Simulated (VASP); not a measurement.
# ZrO: self-consistent run

ZrO, molecule in box, 2 atoms in the cell. PBE; PAW potentials O, Zr_sv (PBE set).

The cell is changed on purpose: last atom moved by 0.04 Å along z.

What the run is for: forces.

## Input

INCAR:
```
ALGO = Normal
EDIFF = 1E-8
EFERMI = MIDGAP
ENCUT = 720
GGA = PE
GGA_COMPAT = False
ISIF = 0
ISMEAR = 0
LASPH = True
LCHARG = False
LREAL = False
LWAVE = False
NBANDS = 29
NELM = 120
PREC = Accurate
SIGMA = 0.03
```

KPOINTS:
```
k-points
0
Gamma
  1 1 1
```

POSCAR:
```
ZrO
1.0
    9.0000000000      0.0000000000      0.0000000000
    0.0000000000      9.0000000000      0.0000000000
    0.0000000000      0.0000000000     11.0000000000
O Zr
1 1
Direct
    0.5014444400      0.5023333300      0.4252909100
    0.5014444400      0.5023333300      0.5845272700
```

Commands:
```
cat potpaw_PBE.64/O/POTCAR potpaw_PBE.64/Zr_sv/POTCAR > POTCAR
mpirun -np 1 vasp_gam > vasp.out
```

## Result

- Gap on the mesh (eV): 0.207
- Fermi level (eV): -4.073

Levels at the zone centre (eV from the valence top there):

| 1 | 2 | 3 |
|---|---|---|
| -3.803 | 0.000 | 0.207 |

The largest force is 1.345 eV/A.

VASP 6.6.1 took 107 s on 1 core (AMD EPYC 9R45 (Zen 5)), a shared host.
